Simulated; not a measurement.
All numbers below come from DFT PBE, scalar-relativistic, plane waves, PAW. All cells share a 420 eV cutoff and Γ-centred k meshes spaced about 0.3 Å⁻¹ or finer (0.25 for metals, 2π included). No spin polarisation.

Relaxed structures of Ge4S3, with energies over the first row. Coordination counts S atoms around Ge (those within 1.25 times the shortest such distance or 1.15 times the sum of covalent radii; a plus sign parts nearer from farther groups; the shortest distance is added where it is long for a bond; a slash parts the counts of unlike sites).

| # | form | sites | V (Å³/atom) | coordination | ΔE (meV/atom) |
| --- | --- | --- | --- | --- | --- |
| 1 | Pmm2 | Ge 1d, 1a, 1b, 1d, 1a, 1c, 1d, 1c; S 1c, 1c, 1b, 1b, 1b, 1a | 27.4 | Ge 2/8 from 3.9 Å | 0 |
| 2 | R-3m | Ge 6c, 6c; S 6c, 3b | 19.9 | Ge 3 from 2.7 Å/6 from 2.7 Å | 65 |
| 3 | R-3m | Ge 6c, 6c; S 6c, 3a | 19.7 | Ge 3 from 2.7 Å/6 | 66 |
| 4 | P-43m | Ge 4e; S 3d | 21.8 | Ge 3 | 84 |
| 5 | Pm-3m | Ge 1a, 3c; S 3d | 22.0 | Ge 4 from 2.7 Å/6 from 2.7 Å | 125 |

A further structure, relaxed alike:

```
Ge S
1.0
     9.14131    0.00000    0.00000
     0.00000    2.98897    5.06877
     0.00000   -2.98897    5.06877
Ge S
4 3
Direct
  0.14595 0.74016 0.19201
  0.85405 0.19201 0.74016
  0.14595 0.19201 0.74016
  0.85405 0.74016 0.19201
  0.24989 0.59691 0.59691
  0.75011 0.59691 0.59691
  0.00000 0.13180 0.13180
```

Question: Where does it fall in the ranking, and at what energy?

Answer: It falls between rows 4 and 5, 107 meV/atom above row 1, with space group Amm2 (No. 38) and 39.6 Å³/atom. Counting S atoms around Ge, this cell has Ge 1+1 and row 1 has Ge 2/8 from 3.9 Å. Row 1 holds Ge–Ge nets (shortest 2.44 Å); in this cell the shortest Ge–Ge distance is 2.67 Å, near bonding range too. Ge has 1 S at 2.31 Å, 1 S at 2.54 Å and 2 Ge at 2.67–2.70 Å; around S on a site of symmetry m lie 2 Ge at 2.31 Å; around S on a site of symmetry mm2 lie 4 Ge at 2.54 Å.

The k mesh leaves some 4 meV/atom of noise in the energy of each metallic cell. Weakly bound directions are ill-defined at this level, which has no dispersion term (Pmm2, Amm2), and this can change margins and order among such cells. With atoms moved at random, row 1 ended within 5 meV/atom of its own energy, in a cell of lower symmetry. Other cells relaxed within their symmetry can be saddle points.

Run times: 6 of the runs behind this (PBE cell relaxation; inputs of 7 to 14 atoms) took 32 s to 9.6 min of wall time each (median 5.7 min), on 1 to 4 threads of Intel Xeon Platinum 8259CL (Skylake/Cascade Lake). Launch command of the longest: `dft run input.yaml --threads 4 --pin off --max-ram 10240MiB --backend cpu --events-out ev --progress --plain --runs-dir out`. The hosts were shared, and the program was a development build.
